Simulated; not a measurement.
LuGaOs, a cell with some sites substituted

```
CELL_PARAMETERS angstrom
2.04282 3.62547 -0.04794
-2.03753 3.62242 -0.00471
-0.07244 -0.05094 6.97955
ATOMIC_POSITIONS crystal
Lu 0.00301 0.01163 0.00288
Lu 0.99446 0.96740 0.52535
Ga 0.32607 0.30484 0.29798
Ga 0.33238 0.31790 0.69305
Os 0.64091 0.66085 0.22119
Os 0.65050 0.65980 0.78102
```

Level: LDA, non-collinear spin; 420 eV; 5×5×3 (shifted by 0.5, 0.5, 0 steps) mesh; gaussian occupations (width 0.0175 eV); the program, fixed geometry.

The state carries no moments; the state need not be the lowest.

Problem. Give the Bader charges.

Solution. Bader charges in e: Lu +1.38, Ga -0.11 to -0.04, Os -1.34 to -1.28. In the mean Lu gives up most and Os takes most.

Problem. Describe some of the short contacts.

Solution. Ga–Os at 2.36 Å: least valence density 0.60 e/Å³ and ELF 0.40 there. Lu–Ga at 2.58 Å: least valence density 0.31 e/Å³ and ELF 0.20 there. Lu–Os at 2.70 Å: least valence density 0.38 e/Å³ and ELF 0.21 there. Both are smooth PAW fields, read partly inside the augmentation spheres.

Problem. Is the cell too large or too small?

Solution. The pressure is 6.7 GPa (compression positive), so with the atoms held at these fractions the cell would first expand; the forces are large, so a full relaxation may end otherwise. The principal stresses -2.8, 6.1, 16.7 GPa differ, so its shape would change too.

Problem. Is there a gap?

Solution. It is a metal, with about 4.5 states/eV a cell as the mean within 0.25 eV of the Fermi level, mostly Os d (44 %), Lu d (29 %) and Ga p (15 %).

Origin: a cell with some sites substituted, so it need not be a known compound. Caveats: the k mesh is coarse if the cell is a metal; atoms or cell far from equilibrium.

Time and hardware: the run behind this (6 atoms in its input) took 3 min on 2 threads of Intel Xeon 6975P-C (Granite Rapids), with a peak memory of 1.2 GiB. The command was `dft run input.yaml --threads 2 --pin off --max-ram 5120MiB --backend cpu --events-out ev --progress --plain --runs-dir out`. The host was shared, so the time is rough. The program was a development build.
